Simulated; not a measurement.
**CuYO2: a single-point run**

Wanted: a converged single-point run for CuYO2, and a check of what comes out. The structure is shown as the input types it. The cell is built on a prototype (ordering on rocksalt) and needn't be the phase found in nature.

Computed with an electronic-structure code (density functional or hybrid calculation with the settings of its input, plane waves (as first typed), unless a step's input says otherwise).

5 further runs of the same task are left out: 5 that didn't finish.

### Step 1. The structure to begin with

It takes space group R-3m (No. 166, trigonal). Conventional cell: a = 3.434 Å, b = 3.434 Å, c = 14.328 Å, α = 90.00°, β = 90.00°, γ = 120.00°. Cu (site symmetry -3m) has 6 O at 2.34 Å as nearest neighbours. Around Y (site symmetry -3m) lie 6 O at 2.29 Å. O (site symmetry 3m) has 3 Y at 2.29 Å and 3 Cu at 2.34 Å as nearest neighbours.

Structure file:

```
Cu Y O
1.0
     1.71690    0.99126    4.77610
    -1.71690    0.99126    4.77610
     0.00000   -1.98251    4.77610
Cu Y O
1 1 2
Direct
  0.00000 0.00000 0.00000
  0.50000 0.50000 0.50000
  0.24628 0.24628 0.24628
  0.75372 0.75372 0.75372
```

### Step 2. Running it

input.yaml reads:

```yaml
crystal:
  lattice:
    - [1.7169044214, 0.9912552298, 4.77609529]
    - [-1.7169044214, 0.9912552298, 4.77609529]
    - [0.0, -1.9825104597, 4.77609529]
  atoms:
    - { symbol: Cu, position: [1.0, 0.0, 0.0] }
    - { symbol: "Y", position: [0.5, 0.5, 0.5] }
    - { symbol: O, position: [0.2462751066, 0.2462751066, 0.2462751066] }
    - { symbol: O, position: [0.7537248934, 0.7537248934, 0.7537248934] }
kpoints:
  mp_grid: { grid: [6, 6, 6] }
hamiltonian:
  xc: pbe
scf:
  occupations: { method: fixed }
  n_extra_bands: 5
  max_iter: 50
output:
  forces: true
  stress: true
  eigenvalues: true
basis:
  ecutwfc: 80
```

On the command line:

```sh
$ dft run input.yaml --threads 4 --pin off --max-ram 3686MiB --backend cpu --events-out ev --progress --plain --runs-dir out
```

**Question.** How will this run end, and is anything wrong with its input?

This run ends as converged, with warnings (band overlap at count, cutoff below recommended, metallic iterate). It gives a pressure of -287 GPa and a largest force of 14.6 eV/Å, which is large.

Look at the input: basis.ecutwfc is 80. With so few plane waves the basis is incomplete by a wide margin. The potentials' recommended cutoff is 420 eV.

Run again and compare: delete basis.ecutwfc (the default then holds).

Cost: of two timed runs behind this (inputs of 4 atoms), the shorter took 0.54 s of wall time and the longer 1.2 s, on 4 threads (processor not recorded). Among them: PBE single point, 1.2 s. The program was a development build.
